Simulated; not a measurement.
The cell is AsSb as a puckered monolayer; cell and atoms were relaxed with r2SCAN. In-plane lattice: a = 4.913 Å, b = 3.945 Å, γ = 90.0°; thickness between the outer nuclei 2.75 Å. Around As lie 1 As at 2.44 Å and 2 Sb at 2.68 Å; around Sb lie 2 As at 2.68 Å and 1 Sb at 2.87 Å.

```
CELL_PARAMETERS angstrom
4.91292 0.00000 0.00000
0.00000 3.94480 0.00000
0.00000 0.00000 28.62406
ATOMIC_POSITIONS crystal
As 0.04847 0.00000 0.37375
Sb 0.41596 0.50000 0.37996
Sb 0.58404 0.50000 0.28382
As 0.95153 0.00000 0.29003
```
Periodic in the plane only; c spans the vacuum.

3 runs of a plane-wave code on this cell differ in the functional (and in the settings that go with it). Levels are in eV from each run's valence top; v1 is the last filled band, c1 the first empty one.

Run A, mean stress 0.0 N/m (compression positive):
```tsv
point	v5	v3	v1	c1	c2	c3
Γ	-3.70	-1.67	-0.31	0.76	2.12	2.54
X	-2.50	-1.52	-0.47	1.16	1.62	2.58
S	-4.44	-3.64	-1.31	2.45	2.49	4.06
Y	-3.10	-1.87	-1.78	0.99	1.30	1.51
Γ–X (0.76)	-2.35	-1.62	0.00	0.89	1.90	2.42
Γ–X (0.80)	-2.31	-1.47	-0.02	0.89	1.87	2.47
```

Run B, mean stress -0.4 N/m (compression positive):
```tsv
point	v5	v3	v1	c1	c2	c3
Γ	-4.20	-1.99	-0.50	1.57	2.89	3.47
X	-2.84	-1.76	-0.57	1.88	2.33	3.53
S	-4.98	-4.05	-1.56	3.30	3.39	5.13
Y	-3.40	-2.17	-2.08	1.72	2.03	2.28
Γ–X (0.76)	-2.64	-1.89	0.00	1.52	2.72	3.25
Γ–X (0.80)	-2.59	-1.71	-0.02	1.52	2.68	3.32
```

Run C, mean stress -0.2 N/m (compression positive):
```tsv
point	v5	v3	v1	c1	c2	c3
Γ	-3.93	-1.81	-0.39	1.11	2.50	2.96
X	-2.67	-1.64	-0.50	1.49	1.96	2.99
S	-4.70	-3.84	-1.43	2.84	2.90	4.55
Y	-3.25	-2.01	-1.92	1.33	1.64	1.88
Γ–X (0.76)	-2.50	-1.74	0.00	1.20	2.28	2.82
Γ–X (0.80)	-2.45	-1.57	-0.02	1.20	2.25	2.88
```

Problem. Match the runs to r2SCAN, r2SCANh, PBE0.

Solution. A is r2SCAN, B is PBE0, C is r2SCANh. In order of the gap: r2SCAN 0.76, r2SCANh 1.11, PBE0 1.52 eV.

All values are calculated for a non-magnetic cell, which may be hypothetical.

Spin-orbit coupling is left out, which matters wherever the heavy atoms make up the band edges.

The program warns that its thresholds are loose for a hybrid's stress.

Where an edge lies off the special points, it is a point of the mesh or the k point where a search put PBE's edge or least direct gap, reused for the other functionals, whose own edges may lie a little apart.

The meshes of the hybrids are coarse, so their gaps aren't converged to the digits shown.

Wall time of the runs with 4 atoms in the input: PBE band structure, 16 s on 2 threads; r2SCAN single point, 22 s on 2 threads; r2SCAN relaxation, 34 s on one NVIDIA H100 GPU, with 2 threads; PBE relaxation, 38 s on one NVIDIA H100 GPU, with 2 threads; PBE0 single point, 88 s on one NVIDIA H100 GPU, with 2 threads; r2SCANh single point, 90 s on one NVIDIA H100 GPU, with 2 threads. They ran on 2 threads of AMD EPYC 7R13 (Zen 3), plus one NVIDIA H100 GPU for 4 of the runs. Each time covers all that its run computed. The hosts were shared, so the times are rough. The program was a development build.
